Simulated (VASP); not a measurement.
The system is TlB.

```xyz
2
Lattice="0.0000 2.9123 2.9123 2.9123 0.0000 2.9123 2.9123 2.9123 0.0000" Properties=species:S:1:pos:R:3 pbc="T T T"
Tl    4.3684    4.3684    4.3684
B     0.0000    0.0000    0.0000
```

The cell was built by a generator and needn't be a form met in nature.

* Program: VASP 6.6.1
* Task: relaxation of cell and atoms
* Functional: PBE
* Potentials or basis: VASP PAW PBE potentials, release 64 (Tl_d, B)
* Cutoff: 600 eV
* k mesh: 8 × 8 × 8
* Occupations: fermi-dirac, width 0.05 eV
* Spin: no spin polarisation

At the start: pressure -6.4 GPa; volume 24.70 Å³/atom.

Problem. Where does the relaxation end?

Solution. Over 4 steps the energy falls by 97.9 meV/atom and the volume is 20.60 Å³/atom (-16.6 %); space group F-43m (No. 216, to 0.05 Å).

The path:
| step | energy change (eV) | largest force (eV/Å) | pressure (GPa) | volume (Å³) |
| --- | --- | --- | --- | --- |
| 1 | 0.0000 | 0.0000 | -6.41 | 49.40 |
| 2 | -0.1877 | 0.0000 | -1.70 | 42.67 |
| 3 | -0.1956 | 0.0000 | -0.22 | 41.38 |
| 4 | -0.1957 | 0.0000 | 0.06 | 41.20 |

Final structure:
```cif
data_structure
_symmetry_space_group_name_H-M 'P 1'
_symmetry_Int_Tables_number 1
_cell_length_a 3.8767
_cell_length_b 3.8767
_cell_length_c 3.8767
_cell_angle_alpha 60.000
_cell_angle_beta 60.000
_cell_angle_gamma 60.000
_cell_volume 41.20
loop_
_atom_site_label
_atom_site_type_symbol
_atom_site_fract_x
_atom_site_fract_y
_atom_site_fract_z
_atom_site_occupancy
Tl1 Tl 0.75000 0.75000 0.75000 1
B1 B 0.00000 0.00000 0.00000 1
```

Caveat: the volume moved by over 15 % at a fixed basis, so the end points are rough.

The PBE cell relaxation behind this (2 atoms in its input) needed 59 s of wall time on one MPI rank of Intel Xeon 6975P-C (Granite Rapids). Command: `mpirun -np 1 vasp_std > vasp.out`. The host was shared, so the time is rough.
